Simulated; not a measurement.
**YSi (CrB type): response to moved atoms and strain**

How does YSi (CrB type) push back when it is distorted? Each run changes the relaxed cell in one way. The cell was built by placing the elements on the sites of a structure type; the runs don't test whether it is the stable form.

Method: DFT PBEsol, scalar-relativistic, plane waves, PAW.

**1. The starting structure**

The structure is orthorhombic, space group Cmcm (No. 63). The conventional cell has a = 4.234 Å, b = 10.469 Å, c = 3.800 Å, α = 90.00°, β = 90.00°, γ = 90.00°. Around Y (site symmetry m2m) lie 7 Si at 2.92 to 3.10 Å. Around Si (site symmetry m2m) lie 2 Si at 2.48 Å and 7 Y at 2.92 to 3.10 Å.

Structure file:

```
Y Si
1.0
     2.11677   -5.23438    0.00000
     2.11677    5.23438    0.00000
     0.00000    0.00000    3.80005
Y Si
2 2
Direct
  0.85926 0.14074 0.25000
  0.14074 0.85926 0.75000
  0.57599 0.42401 0.25000
  0.42401 0.57599 0.75000
```

An earlier run at PBEsol left this cell at 21.052 Å³/atom and 0.01 GPa (8×8×8 mesh).

The changes: atom 1 (Y) moved 0.02 Å along y; strain e6 = -0.02, atoms carried along.

**2. Atom 1 (Y) moved 0.02 Å along y**

The input, input.yaml:

```yaml
crystal:
  lattice:
    - [2.1167717456, -5.2343844046, 0.0]
    - [2.1167717456, 5.2343844046, 0.0]
    - [0.0, 0.0, 3.8000523625]
  atoms:
    - { symbol: "Y", position: [0.8573470454, 0.1426529546, 0.25] }
    - { symbol: "Y", position: [0.1407425103, 0.8592574897, 0.75] }
    - { symbol: Si, position: [0.5759909626, 0.4240090374, 0.25] }
    - { symbol: Si, position: [0.4240090374, 0.5759909626, 0.75] }
basis:
  ecutwfc: 420
  ecutrho_ratio: 4
kpoints:
  mp_grid: { grid: [8, 8, 8] }
hamiltonian:
  xc: pbesol
scf:
  occupations: { method: gaussian, width: 0.05 }
output:
  forces: true
  stress: true
  eigenvalues: true
  write_density: true
  write_potential: true
  elf: true
  volumetric_format: npy
```

Command:

```console
dft run input.yaml --threads 4 --pin off --max-ram 4096MiB --backend cpu --events-out ev --progress --plain --runs-dir out
```

Log, cut to the lines that bear on the results:

```text
Warning: RAYON_NUM_THREADS=4 ignored (pool sized by the plan → 4); use --threads N
[...]
Pseudopotentials: kind: paw
Pseudopotential: Y, paw, valence charge 11, recommended cutoff 420 eV (normal), Y.paw
Pseudopotential: Si, paw, valence charge 4, recommended cutoff 420 eV (normal), Si.paw
Functional definition: PBEsol
[...]
Crystal: 4 atoms, lattice volume = 84.209 Å³
Basis set: ecut = 420 eV, 1671 PW (Γ), exchange–correlation on 80×80×54 points (8 copies of the dense FFT grid, shifted against one another)
Bands: 19, of which v1, the nominal top of the filled ones, is band 15 counted from 1 (14 counted from 0)
Symmetry: 4 space group operations
Space group: Amm2 (ITA 38), of the structure as read, at distance tolerance 4.4e-5 Å
k-points: 105 of 512 (time reversal used)
[...]
SCF iter   1: F=—  HF=-8836.855944 eV  |F-HF|=—  |Δ(HF+E_count)|=         —  Δρ=3.35e-3  dr2=1.68e-2  ethr=1.77e-3  ⟨swp⟩=5.9  Hψ=10365  notcnv=0
[...]
SCF iter   8: F=-8836.851027 eV  HF=-8836.851027 eV  |F-HF|=1.24e-9  |Δ(HF+E_count)|=   1.86e-8  Δρ=3.04e-6  dr2=5.02e-9  ethr=3.33e-10  ⟨swp⟩=7.8  Hψ=11142  notcnv=0
[...]
SCF converged after 8 iterations
Free energy (F): -8836.851027 eV
[...]
E sigma→0 (E₀):  -8836.850178 eV
Entropy (-TS):   -0.001699 eV (-0.425 meV/atom)
Fermi energy:    10.755706 eV
[...]
--- Forces (eV/Å), atoms counted from 1 ---
  atom   1  Y      0.00000000    -0.15796122     0.00000000
  atom   2  Y      0.00000000     0.07152695     0.00000000
  atom   3  Si     0.00000000     0.07378917     0.00000000
  atom   4  Si     0.00000000     0.01264079     0.00000000
[...]
--- Stress (GPa, compression-positive) ---
       -0.070603       0.000000       0.000000
        0.000000       0.036446       0.000000
        0.000000       0.000000      -0.076777
  P = ⅓ Tr σ = -0.0370 GPa (-0.370 kbar)
--- Band table (eV; the first three rows and the last of 105) ---
  k-point 0: bands = ["-31.2760", "-31.2064", "-11.5903", "-11.3978", "-11.3200", "-11.3031", "-11.1432", "-11.1240", "0.2568", "4.7182", "7.9327", "8.3929", "9.1034", "9.4038", "10.9572", "11.5590", "12.5411", "13.3503", "13.4001"]
[...]
```

Wall time 11 s (4 threads of an Arm CPU, shared host); peak memory 0.51 GiB.

Result: volume 21.052 Å³/atom, pressure -0.04 GPa, metallic.

Forces on the atoms, as numbers:

```csv
atom,x (eV/Å),y (eV/Å),z (eV/Å)
Y1,0.000,-0.158,0.000
Y2,0.000,0.072,0.000
Si3,0.000,0.074,0.000
Si4,0.000,0.013,0.000
```

Axes a, b and c in the maps are those of this run's conventional cell (a, b, c = 3.800, 4.234, 10.469 Å).

Density in a lattice plane of the grid's cell (edges 3.80 and 10.47 Å, at 0.000 of the third edge), which holds Y and Si.

Ten even steps from '0' (0.08 e/Å³) to '9' (3.43 e/Å³):
```
01110000
16961000
19991000
04740000
00000000
00000000
00100000
00000000
00000000
00000000
00000000
00000000
00000010
00000000
00000000
00000474
10001999
10001696
00000010
00000000
```
Columns run along the first of these edges and rows up along the second, over one cell in 8 and 20 even steps from the bottom left corner. Atoms in the plane (fractional): Y at (0.75, 0.14), Y at (0.25, 0.86), Si at (0.75, 0.42), Si at (0.25, 0.58).

ELF in the same plane.

Ten even steps from ' ' (0.09) to '@' (0.84):
```
  --**--  ..--..
--@@@@@@--  ::  
**@@==@@**  ..  
::@@@@@@::  --  
    ..    --++--
**********++++++
%%@@%%@@%%++--++
##======##==::==
%%==::==%%**==**
@@%%++%%@@%%++%%
%%**==**%%==::==
##==::==##======
%%++--++%%@@%%@@
**++++++********
  --++--  ..::..
::  ::  ::@@@@@@
**  ..  **@@--@@
--  ::  --@@@@@@
  ..--..  --**--
                
```
Columns run along the first of these edges and rows up along the second, over one cell in 8 and 20 even steps from the bottom left corner. Atoms in the plane (fractional): Y at (0.75, 0.14), Y at (0.25, 0.86), Si at (0.75, 0.42), Si at (0.25, 0.58).

Both are smooth fields of the valence electrons: close to the nuclei they are not physical.

Outside the cores ELF peaks at 0.85 beside Si, off the lines to its neighbours, 1.1 Å from Si; 0.80 on the Si–Si line, 1.2 Å from Si; 0.53 between the atoms, 2.3 Å from Y.

**3. Strain e6 = -0.02, atoms carried along**

The input, input.yaml:

```yaml
crystal:
  lattice:
    - [2.1691155896, -5.2555521221, 0.0]
    - [2.0644279016, 5.2132166871, 0.0]
    - [0.0, 0.0, 3.8000523625]
  atoms:
    - { symbol: "Y", position: [0.8592574897, 0.1407425103, 0.25] }
    - { symbol: "Y", position: [0.1407425103, 0.8592574897, 0.75] }
    - { symbol: Si, position: [0.5759909626, 0.4240090374, 0.25] }
    - { symbol: Si, position: [0.4240090374, 0.5759909626, 0.75] }
basis:
  ecutwfc: 420
  ecutrho_ratio: 4
kpoints:
  mp_grid: { grid: [8, 8, 8] }
hamiltonian:
  xc: pbesol
scf:
  occupations: { method: gaussian, width: 0.05 }
output:
  forces: true
  stress: true
  eigenvalues: true
```

Command:

```console
dft run input.yaml --threads 4 --pin off --max-ram 4096MiB --backend cpu --events-out ev --progress --plain --runs-dir out
```

Log, cut to the lines that bear on the results:

```text
Warning: RAYON_NUM_THREADS=4 ignored (pool sized by the plan → 4); use --threads N
[...]
Pseudopotentials: kind: paw
Pseudopotential: Y, paw, valence charge 11, recommended cutoff 420 eV (normal), Y.paw
Pseudopotential: Si, paw, valence charge 4, recommended cutoff 420 eV (normal), Si.paw
Functional definition: PBEsol
[...]
Crystal: 4 atoms, lattice volume = 84.201 Å³
Basis set: ecut = 420 eV, 1663 PW (Γ), exchange–correlation on 80×80×54 points (8 copies of the dense FFT grid, shifted against one another)
Bands: 19, of which v1, the nominal top of the filled ones, is band 15 counted from 1 (14 counted from 0)
Symmetry: 4 space group operations
Space group: P21/m (ITA 11), of the structure as read, at distance tolerance 4.4e-5 Å
k-points: 170 of 512
[...]
SCF iter   1: F=—  HF=-8836.850265 eV  |F-HF|=—  |Δ(HF+E_count)|=         —  Δρ=3.32e-3  dr2=1.66e-2  ethr=1.77e-3  ⟨swp⟩=5.9  Hψ=16883  notcnv=0
[...]
SCF converged after 6 iterations
Free energy (F): -8836.845558 eV
[...]
E sigma→0 (E₀):  -8836.844560 eV
Entropy (-TS):   -0.001996 eV (-0.499 meV/atom)
Fermi energy:    10.751735 eV
[...]
--- Forces (eV/Å), atoms counted from 1 ---
  atom   1  Y      0.07635261    -0.00486653     0.00000000
  atom   2  Y     -0.07635261     0.00486653     0.00000000
  atom   3  Si     0.01146842    -0.00181306     0.00000000
  atom   4  Si    -0.01146842     0.00181306     0.00000000
[...]
--- Stress (GPa, compression-positive) ---
        0.084729       1.353257       0.000000
        1.353257       0.046579       0.000000
        0.000000       0.000000       0.008440
  P = ⅓ Tr σ = 0.0466 GPa (0.466 kbar)
--- Band table (eV; the first three rows and the last of 170) ---
  k-point 0: bands = ["-31.2746", "-31.2055", "-11.5934", "-11.3931", "-11.3199", "-11.3072", "-11.1380", "-11.1235", "0.2547", "4.7172", "7.9301", "8.3910", "9.0948", "9.4026", "10.9360", "11.5587", "12.5321", "13.3614", "13.3726"]
[...]
```

It took 7.1 s on 4 threads of an Arm CPU, shared host; peak memory 0.58 GiB.

Result: volume 21.050 Å³/atom, pressure 0.05 GPa, no gap.

Forces on the atoms, as numbers:

```csv
atom,x (eV/Å),y (eV/Å),z (eV/Å)
Y1,0.076,-0.005,0.000
Y2,-0.076,0.005,0.000
Si3,0.011,-0.002,0.000
Si4,-0.011,0.002,0.000
```

**4. Results**

| change | change of free energy (meV/atom) | largest force (eV/Å) | largest change of stress (GPa) |
| --- | --- | --- | --- |
| atom 1 (Y) moved 0.02 Å along y | 0.41 | 0.158 | 0.10 |
| strain e6 = -0.02, atoms carried along | 1.78 | 0.077 | 1.35 |

Moving atom 1 by 0.02 Å meets a restoring force of 0.150 eV/Å along the move, a force constant of about 7.5 eV/Å². The strain e6 = -0.02 changes that stress component by +1.35 GPa (compression positive), a ratio of 68 GPa; that is a secant over a finite strain with the atoms carried along, not the elastic constant. No change lowers the energy by more than 0.5 meV/atom; other distortions weren't tried.
